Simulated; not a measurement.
**Two states of NiF2**

```
CELL_PARAMETERS angstrom
4.64547 0.00000 0.00000
0.00000 4.64547 0.00000
0.00000 0.00000 3.05371
ATOMIC_POSITIONS crystal
Ni 0.00000 0.00000 0.00000
Ni 0.50000 0.50000 0.50000
F 0.30400 0.30400 0.00000
F 0.69600 0.69600 0.00000
F 0.80400 0.19600 0.50000
F 0.19600 0.80400 0.50000
```

The numbers come from plane-wave PAW DFT: r2SCAN, with U_eff = 6.46 eV on Ni d (all-electron-ortho-atomic projectors), 500 eV, 4×4×6 (shifted by 0.5, 0.5, 0 steps) k points, fermi-dirac occupations (width 0.1 eV). Nothing was relaxed.

State A: Ni1 up, Ni2 up (collinear spin). State B: Ni1 up, Ni2 down (collinear spin).

Problem. Compare the two self-consistent states.

Solution. State B is lower by 3.5 meV an atom at zero smearing.

```json
{"state": "A", "free energy (meV/atom)": "3.5", "largest moment in a small sphere (μB)": "1.80", "net moment (μB/cell)": "4.00", "gap on mesh (eV)": "6.24", "pressure (GPa)": "4.3", "largest force (eV/Å)": "0.14"}
{"state": "B", "free energy (meV/atom)": "0.0", "largest moment in a small sphere (μB)": "1.79", "net moment (μB/cell)": "0.00", "gap on mesh (eV)": "6.58", "pressure (GPa)": "4.1", "largest force (eV/Å)": "0.15"}
```

Origin: a known structure type with other elements, at an estimated volume, so it need not be a known compound. Caveats: the mesh misses a band edge that the path finds; gaps of Fe, Co and Ni magnets come out low on these datasets; an odd or shifted mesh can miss the band edges, so this level's true gap may be smaller.

Of two timed runs behind this (inputs of 6 atoms), the shorter needed 48 s of wall time and the longer 65 s, on one thread (processor not recorded). The program was a development build.
